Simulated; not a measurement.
Level of theory: DFT PBE, scalar-relativistic, plane waves, PAW, and for the lanthanide a 4f-in-core norm-conserving potential. All cells share a 660 eV cutoff and Γ-centred k meshes spaced at most about 0.3 Å⁻¹ (about 0.25 or finer for metals, 2π included). No spin polarisation in the final relaxations.

These are static total energies at zero pressure. All come from trial cells, and lower structures may exist.

Question: These unrelaxed guesses for PrHg2F are each relaxed within their symmetry. Order them by the energy at which they end, lowest first.
1.

Space group P4/mmm (No. 123). a = 3.677 Å, b = 3.677 Å, c = 7.032 Å, α = 90.00°, β = 90.00°, γ = 90.00°
```
atom  site  symmetry       x       y       z
  Pr    1a     4/mmm  0.0000  0.0000  0.0000
  Hg    2h       4mm  0.5000  0.5000  0.2261
   F    1b     4/mmm  0.0000  0.0000  0.5000
```

2.

Space group P4/mmm (No. 123). a = 3.734 Å, b = 3.734 Å, c = 4.623 Å, α = 90.00°, β = 90.00°, γ = 90.00°
```json
{"atom": "Pr", "site": "1a", "symmetry": "4/mmm", "x": "0.0000", "y": "0.0000", "z": "0.0000"}
{"atom": "Hg", "site": "1d", "symmetry": "4/mmm", "x": "0.5000", "y": "0.5000", "z": "0.5000"}
{"atom": "Hg", "site": "1b", "symmetry": "4/mmm", "x": "0.0000", "y": "0.0000", "z": "0.5000"}
{"atom": "F", "site": "1c", "symmetry": "4/mmm", "x": "0.5000", "y": "0.5000", "z": "0.0000"}
```

3.

Space group P4/mmm (No. 123). a = 4.196 Å, b = 4.196 Å, c = 5.672 Å, α = 90.00°, β = 90.00°, γ = 90.00°
```json
{"atom": "Pr", "site": "1a", "symmetry": "4/mmm", "x": "0.0000", "y": "0.0000", "z": "0.0000"}
{"atom": "Hg", "site": "1b", "symmetry": "4/mmm", "x": "0.0000", "y": "0.0000", "z": "0.5000"}
{"atom": "Hg", "site": "1c", "symmetry": "4/mmm", "x": "0.5000", "y": "0.5000", "z": "0.0000"}
{"atom": "F", "site": "1d", "symmetry": "4/mmm", "x": "0.5000", "y": "0.5000", "z": "0.5000"}
```

4.

Space group P-4m2 (No. 115). a = 4.487 Å, b = 4.487 Å, c = 6.301 Å, α = 90.00°, β = 90.00°, γ = 90.00°
```
atom  site  symmetry       x       y       z
  Pr    1a      -4m2  0.0000  0.0000  0.0000
  Hg    2g      2mm. 0.0000  0.5000  0.2560
   F    1c      -4m2  0.5000  0.5000  0.5000
```

Answer: 1 (ends in P4/mmm, 0 meV/atom), 2 (ends in P4/mmm, 41 meV/atom), 3 (ends in P4/mmm, 0.57 eV/atom), 4 (ends in P-4m2, 0.59 eV/atom).

These runs have no spin–orbit coupling, which can matter for Hg. Cells relaxed within their symmetry can be saddle points. Some structure types and database cells were kept out of the candidates from the start, so a known form may be missing.

The lanthanide is trivalent by construction, without f bands, f moments or other valences.

Cost: 4 of the runs behind this (PBE cell relaxation; inputs of 4 atoms) took 5.9 to 14 min of wall time each, on one thread of Intel Xeon at 2.5 GHz (Skylake/Cascade Lake). Launch command: `dft run input.yaml --threads 1 --pin off --max-ram 2560MiB --backend cpu --events-out ev --progress --plain --runs-dir out`. The hosts were shared, so the times are rough. The program was a development build.
